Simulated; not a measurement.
This guess for W2Br3F2 is about to be relaxed.

```
CELL_PARAMETERS angstrom
4.20000 0.00000 0.00000
0.00000 13.50000 0.00000
0.00000 0.00000 5.40000
ATOMIC_POSITIONS crystal
W 0.50000 0.64000 0.88000
W 0.00000 0.86000 0.12000
W 0.50000 0.36000 0.88000
W 0.00000 0.14000 0.12000
Br 0.50000 0.81000 0.95000
Br 0.00000 0.69000 0.05000
Br 0.00000 0.00000 0.84000
Br 0.50000 0.19000 0.95000
Br 0.00000 0.31000 0.05000
Br 0.50000 0.50000 0.16000
F 0.50000 0.64500 0.53000
F 0.00000 0.85500 0.47000
F 0.50000 0.35500 0.53000
F 0.00000 0.14500 0.47000
```

Computed with DFT PBE, scalar-relativistic, plane waves, PAW. Cutoff 420 eV, Gaussian smearing, Γ-centred meshes. Cell and atoms relax first on a coarse mesh, the cell is then made exact in the group found at 0.06 to 0.08 Å, and last on a converged mesh; the steps can't lower the symmetry of their start. No spin polarisation.

A guess keeps its type if space group and coordination stay and the shape of the cell changes little (axis ratios within about 15 %, angles within 6°); the volume may change.

Q: Does it keep its structure type, or change into something else?

A: It doesn't keep its type. The symmetry stays Pmmn (No. 59). The volume per atom grows by 65.1 %, from 21.9 to 36.1 Å³. The shortest distance goes from 1.89 Å (W–F) to 1.92 Å (W–F). Counting neighbours within 15 % of an atom's shortest distance, the start has Br 2/3, F 1, W 1 and the end Br 2, F 1, W 1. In detail, at the end around W lie 1 F at 1.92 Å, 1 W at 2.25 Å and 3 Br at 2.55–2.63 Å; around Br on a site of symmetry m lie 2 W at 2.55 Å; around F lies 1 W at 1.92 Å; 1 more site not described.

Space group Pmmn:1 (No. 59). a = 4.835 Å, b = 14.535 Å, c = 7.195 Å, α = 90.00°, β = 90.00°, γ = 90.00°
```
atom  site  symmetry       x       y       z
   W    4e       m.. 0.5000  0.5772  0.1669
  Br    4e       m.. 0.5000  0.8684  0.8016
  Br    2a       mm2  0.0000  0.0000  0.5022
   F    4e       m.. 0.5000  0.6276  0.9209
```

The last run used a 6×4×6 mesh (in the run's order of axes) for its 14-atom cell and Gaussian smearing of 0.10 eV. No dispersion correction is applied, so the spacing and binding between layers, chains or molecules are poorly described. These runs have no spin–orbit coupling, which can matter for W. The cell is a metal run without spin; a magnetic state may lie lower. Symmetry constrained the relaxation, so the result can be a saddle point. Another cell of the same search, in Pmmn, lies 58 meV/atom lower, so this cell isn't the stable form at this level.

In counts of neighbours, a slash parts the counts of unlike sites.

Cost: 4 of the runs behind this (inputs of 14 atoms; 1 unconverged or failed) lasted 91 s to 14 min of wall time each, on 1 to 4 threads of Arm Neoverse V2. Of these: PBE single point, 91 s on 4 threads; PBE cell relaxation (2 runs), 5.6 to 14 min each on 4 threads. Launch command of the longest: `dft run input.yaml --threads 4 --pin off --max-ram 10240MiB --backend cpu --events-out ev --progress --plain --runs-dir out`. This isn't a like-for-like benchmark. The hosts were shared with other jobs. The program was a development build.
